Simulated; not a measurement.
## Lattice dynamics at Γ of LuP (zincblende)

Perturbation theory with PBEsol in a plane-wave code on the PBEsol cell, ground state and force constants on a 6×6×6 mesh. (Calculated; spin-unpolarised; the phase may be known or hypothetical.)

Space group F-43m (No. 216), cubic; conventional cell a = 6.087 Å, 28.20 Å³ an atom. Lu is surrounded by 4 P at 2.64 Å; P is surrounded by 4 Lu at 2.64 Å.

Space group F-43m (No. 216). a = 6.087 Å, b = 6.087 Å, c = 6.087 Å, α = 90.00°, β = 90.00°, γ = 90.00°

| atom | site | symmetry | x | y | z |
| --- | --- | --- | --- | --- | --- |
| Lu | 4a | -43m | 0.0000 | 0.0000 | 0.0000 |
| P | 4d | -43m | 0.2500 | 0.2500 | 0.7500 |

Optical modes without the longitudinal term:

| ω (cm⁻¹) | degeneracy | IR intensity, summed over the level ((D/Å)²/amu) |
| --- | --- | --- |
| 279 | 3 | 19.54 |

The optical mode at Γ lies at 279 cm⁻¹ without the longitudinal term. With the long-range field the highest mode reaches 335 cm⁻¹. By the program's warning the force constants, and with them frequencies and ε⁰, aren't converged on this mesh.

The clamped-ion dielectric constant comes out as 7.20 in all directions. With the ions relaxed, ε⁰ is 10.4 in all directions. Born charges, averaged over directions: Lu +2.73, P -2.73 e.

With one polar mode in a cubic crystal the Lyddane-Sachs-Teller relation applies: (ω_LO/ω_TO)² = (334.7/279.0)² = 1.440, and ε⁰/ε∞ = 10.366/7.200 = 1.440. The refractive index √ε∞ is 2.68.

For comparison, on the r2SCAN cell the mean ε∞ is 6.29 with r2SCAN (ground state on 6×6×6; least gap 1.98 eV), 6.88 with PBE (ground state on 6×6×6; least gap 1.68 eV).

Spin-orbit coupling is left out.

Timing: 8 timed runs behind this took 3.2 to 72 s of wall time each (median 16 s), on 2 threads (processor not recorded). Of these: PBE band structure (2 atoms), 3.2 s; r2SCAN single point (2 atoms), 6 s; PBEsol relaxation (2 atoms), 9.6 s; r2SCAN relaxation (2 atoms), 16 s; PBE relaxation (2 atoms), 16 s; PBEsol phonon run, 31 s. Launch command: `dft run input.yaml --threads 2 --pin off --max-ram 2211MiB --backend cpu --events-out ev --progress --plain --runs-dir out`. Each time covers all that its run computed. The program was a development build.
